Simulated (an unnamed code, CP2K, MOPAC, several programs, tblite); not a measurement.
Energy against volume for CsI in the 4H polytype structure (it has left that coordination), at fixed shape and fractional coordinates, computed by several methods (PBE and r2SCAN, where shown, with plane waves in the unnamed code); the cell shown is that of r2SCAN. With free coordinates or axes held, a curve is too stiff, and on another method's shape its minimum isn't the method's own volume. It is hexagonal, P6_3mc (No. 186); conventional cell a = 6.572 Å, c = 15.233 Å, 71.23 Å³ an atom. Cs is surrounded by 5 I at 3.80–3.82 Å; Cs is surrounded by 4 I at 3.79–3.90 Å; I is surrounded by 5 Cs at 3.79–3.82 Å; I is surrounded by 4 Cs at 3.80–3.90 Å. No spin polarisation. The prototype was imposed, so other structures may be more stable. Energies count from each curve's lowest point; fits are third-order Birch-Murnaghan.

```yaml
crystal:
  lattice:
    - [6.57217, 0.00000, 0.00000]
    - [-3.28609, 5.69167, 0.00000]
    - [0.00000, 0.00000, 15.23272]
  atoms:
    - { symbol: Cs, position: [0.00000, 0.00000, 0.96790] }
    - { symbol: Cs, position: [0.33333, 0.66667, 0.21637] }
    - { symbol: Cs, position: [0.00000, 0.00000, 0.46790] }
    - { symbol: Cs, position: [0.66667, 0.33333, 0.71637] }
    - { symbol: I, position: [0.00000, 0.00000, 0.21840] }
    - { symbol: I, position: [0.33333, 0.66667, 0.47233] }
    - { symbol: I, position: [0.00000, 0.00000, 0.71840] }
    - { symbol: I, position: [0.66667, 0.33333, 0.97233] }
```

PM7 (MOPAC), on the shape of the cell shown, as a cluster of 32 atoms at the zone centre:
```
V (Å³/atom)  E (meV/atom)
     62.679        233.06
     66.952        126.04
     71.226         55.27
     75.499         16.61
     79.773          0.00
```
The lowest point is an end point, so the minimum isn't bracketed.

Question: PBE/SZV (CP2K), on the shape of the cell shown, gives
```csv
V (Å³/atom),E (meV/atom)
62.679,92.80
66.952,40.22
71.226,11.59
75.499,0.00
79.773,0.53
```
What equilibrium volume and bulk modulus follow?

Answer: V₀ = 77.35 Å³ an atom and B₀ = 7 GPa.

GFN2-xTB (tblite), on the shape of the cell shown, as a cluster of 32 atoms at the zone centre:
```tsv
V (Å³/atom)	E (meV/atom)
62.679	57.46
66.952	37.63
71.226	15.95
75.499	0.00
79.773	2.31
```
The points scatter about a smooth fit, so no fit is quoted.

light PBE (260 eV, its own mesh), on the shape of the cell shown:
```
V (Å³/atom)  E (meV/atom)
     65.528         17.06
     68.377          0.48
     71.226          4.19
     74.075          0.00
     76.924          2.67
     79.773         14.00
```
The points scatter about a smooth fit, as a low cutoff and a light mesh can make them, so no fit is quoted.

Question: r2SCAN, on the shape of its own relaxed cell, gives
```
V (Å³/atom)  E (meV/atom)
     66.952          6.46
     69.089          1.50
     71.226          0.00
     73.362          1.40
     75.499          5.22
```
What equilibrium volume and bulk modulus follow?

Answer: V₀ = 71.20 Å³ an atom and B₀ = 7 GPa.

Wall times, where recorded: PBE single point in the unnamed code (6 runs, 8 atoms), 2.4 to 6.4 s each on 2 threads; r2SCAN single point in the unnamed code (5 runs, 8 atoms), 48 to 54 s each on 2 threads. They ran on Arm Neoverse V1. The times give a sense of scale, and aren't a controlled comparison. The hosts were shared, so the times are rough. The unnamed code was a development build.
